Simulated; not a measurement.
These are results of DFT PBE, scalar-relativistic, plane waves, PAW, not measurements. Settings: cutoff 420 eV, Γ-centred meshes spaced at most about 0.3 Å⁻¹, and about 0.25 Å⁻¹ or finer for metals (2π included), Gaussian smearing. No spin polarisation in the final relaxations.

Temperature and zero-point effects are left out. All come from trial cells, and lower structures may exist.

Task: These unrelaxed guesses for Be₂TeSe₂ are each relaxed within their symmetry. Order them by the energy at which they end, lowest first.
A.

Space group I4/mmm (No. 139). a = 4.215 Å, b = 4.215 Å, c = 11.684 Å, α = 90.00°, β = 90.00°, γ = 90.00°
```json
{"atom": "Be", "site": "4d", "symmetry": "-4m2", "x": "0.0000", "y": "0.5000", "z": "0.2500"}
{"atom": "Te", "site": "2a", "symmetry": "4/mmm", "x": "0.0000", "y": "0.0000", "z": "0.0000"}
{"atom": "Se", "site": "4e", "symmetry": "4mm", "x": "0.5000", "y": "0.5000", "z": "0.1145"}
```

B.

Space group P-3m1 (No. 164). a = 3.964 Å, b = 3.964 Å, c = 6.860 Å, α = 90.00°, β = 90.00°, γ = 120.00°
| atom | site | symmetry | x | y | z |
| --- | --- | --- | --- | --- | --- |
| Be | 2d | 3m. | 0.6667 | 0.3333 | 0.2680 |
| Te | 1a | -3m. | 0.0000 | 0.0000 | 0.0000 |
| Se | 2d | 3m. | 0.3333 | 0.6667 | 0.3720 |

C.

Space group R-3m:H (No. 166). a = 3.507 Å, b = 3.507 Å, c = 24.523 Å, α = 90.00°, β = 90.00°, γ = 120.00°
| atom | site | symmetry | x | y | z |
| --- | --- | --- | --- | --- | --- |
| Be | 6c | 3m | 0.3333 | 0.6667 | 0.8902 |
| Te | 3a | -3m | 0.0000 | 0.0000 | 0.0000 |
| Se | 6c | 3m | 0.6667 | 0.3333 | 0.7219 |

Result: B (ends in P-3m1, 0 meV/atom), A (ends in I4/mmm, 11 meV/atom), C (ends in R-3m, 131 meV/atom).

The k mesh leaves some 4 meV/atom of noise in the energy of each metallic cell. Weakly bound directions are ill-defined at this level, which has no dispersion term (P-3m1, I4/mmm, R-3m), and this can change margins and order among such cells. These runs have no spin–orbit coupling, which can matter for Te. Cells relaxed within their symmetry can be saddle points. Some candidate types were left out of the draw beforehand, so a known form may be missing.

Time and hardware: 3 of the runs behind this (PBE cell relaxation; inputs of 5 atoms) took 72 s to 4.8 min of wall time each, on one thread of Intel Xeon 6975P-C (Granite Rapids). Launch command: `dft run input.yaml --threads 1 --pin off --max-ram 2560MiB --backend cpu --events-out ev --progress --plain --runs-dir out`. The hosts were shared with other jobs. The program was a development build.
